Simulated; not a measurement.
Molecular dynamics on a 1×1×1 supercell (4 atoms) of BiB2As (ordering on zincblende), relaxed with r2SCAN. Forces come from PBEsol: a Nosé-Hoover thermostat at fixed volume, 100 K, steps of 3 fs. Classical nuclei, no spin polarisation; a few dozen steps show the first response, not equilibrium. The structure comes from a prototype and may be hypothetical.

```yaml
crystal:
  lattice:
    - [1.8177519243, 1.0494795628, 5.9627434043]
    - [-1.8177519243, 1.0494795628, 5.9627434043]
    - [0.0, -2.0989591256, 5.9627434043]
  atoms:
    - { symbol: As, position: [0.0019147743, 0.0019147743, 0.0019147743] }
    - { symbol: Bi, position: [0.4992215511, 0.4992215511, 0.4992215511] }
    - { symbol: B, position: [0.6326636107, 0.6326636107, 0.6326636107] }
    - { symbol: B, position: [0.1162000639, 0.1162000639, 0.1162000639] }
kpoints:
  mp_grid: { grid: [4, 4, 4] }
hamiltonian:
  xc: pbesol
scf:
  occupations: { method: fermi_dirac, width: 0.02 }
md:
  ensemble: nvt_nose_hoover
  temperature: 100
  timestep: 3.0
  n_steps: 20
  initial_velocities: maxwell_boltzmann
  seed: 2095
```

Command: `dft run input.yaml --threads 4 --pin off --max-ram 3686MiB --backend cpu --events-out ev --progress --plain --runs-dir out`. Wall time 28 s on 4 threads of Arm Neoverse N1, with other jobs on the host, load about 0.8 per core; peak host memory 0.46 GiB.

```tsv
step	t (fs)	T (K)	free energy F from step 0 (meV/atom)	kinetic energy (meV/atom)	largest force (eV/Å)
0	0	100	0.0	9.7	0.06
1	3	92	0.8	8.9	0.27
2	6	73	2.6	7.1	0.48
3	9	51	4.9	4.9	0.64
4	12	31	6.8	3.0	0.75
5	15	20	7.9	1.9	0.81
6	18	20	7.9	1.9	0.82
7	21	30	6.9	2.9	0.77
8	24	46	5.4	4.5	0.67
9	27	62	3.8	6.0	0.54
10	30	71	3.0	6.9	0.53
11	33	70	3.2	6.8	0.59
12	36	57	4.5	5.5	0.63
13	39	37	6.5	3.6	0.65
14	42	18	8.4	1.8	0.71
15	45	8	9.5	0.8	0.79
16	48	12	9.2	1.1	0.79
17	51	29	7.5	2.8	0.70
18	54	53	5.1	5.2	0.60
19	57	77	2.9	7.5	0.49
20	60	93	1.5	9.0	0.42
```

The temperature starts at 100 K, is lowest at step 15 (8 K, 45 fs) and ends at 93 K. The atoms start on their lattice sites with kinetic energy alone, so much of it first passes into potential energy. By the last step the atoms have moved 0.01 Å in the root mean square, the drift of the whole cell taken out, 0.02 Å at most.

Positions (Å) and forces (eV/Å) at step 20:
```
As   0.007   0.003   0.053    -0.003   0.123  -0.399
Bi  -0.003  -0.002   8.923     0.121  -0.022   0.223
B    0.007   0.016  11.324    -0.006  -0.135   0.063
B    0.006  -0.004   2.080    -0.112   0.034   0.113
```
